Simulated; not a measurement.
Level of theory: DFT PBE, scalar-relativistic, plane waves, PAW. Settings: cutoff 420 eV, Γ-centred meshes spaced at most about 0.3 Å⁻¹, and about 0.25 Å⁻¹ or finer for metals (2π included), Gaussian smearing. No spin polarisation.

Temperature and zero-point effects are left out.

Two forms of Mg2Ti2O3 were relaxed alike.

A.

```
CELL_PARAMETERS angstrom
2.95282 0.00000 0.00000
-1.47641 2.55722 0.00000
0.00000 0.00000 10.15359
ATOMIC_POSITIONS crystal
Mg 0.33333 0.66667 0.12880
Mg 0.66667 0.33333 0.87120
Ti 0.66667 0.33333 0.39226
Ti 0.33333 0.66667 0.60774
O 0.00000 0.00000 0.25606
O 0.00000 0.00000 0.74394
O 0.00000 0.00000 0.00000
```

B.

```
CELL_PARAMETERS angstrom
4.25565 0.00000 0.00000
0.00000 4.25565 0.00000
0.00000 0.00000 4.27331
ATOMIC_POSITIONS crystal
Mg 0.00000 0.00000 0.00000
Mg 0.50000 0.50000 0.00000
Ti 0.00000 0.50000 0.50000
Ti 0.50000 0.00000 0.50000
O 0.00000 0.50000 0.00000
O 0.50000 0.00000 0.00000
O 0.00000 0.00000 0.50000
```

Question: Which would you expect to be lower, and how large is the difference?

Answer: A is lower, by 153 meV/atom. A has space group P-3m1 (No. 164), 11.0 Å³/atom and no gap on its mesh; B has space group P4/mmm (No. 123), 11.1 Å³/atom and no gap. Counting O atoms around Mg and Ti (those within 1.25 times the shortest such distance or 1.15 times the sum of covalent radii, 1.27 where that leaves under three; a slash parts the counts of unlike sites), A has Mg 6, Ti 3 and B has Mg 4/6, Ti 4. Both come from invented guesses. The lowest form computed isn't among them: it has space group R-3m (No. 166), 10.7 Å³/atom and lies 87 meV/atom below the best shown.

A magnetic state wasn't ruled out in cells without spin, among them P-3m1, P4/mmm. Cells relaxed within their symmetry can be saddle points. Some candidate types were left out of the draw beforehand, so a known form may be missing.
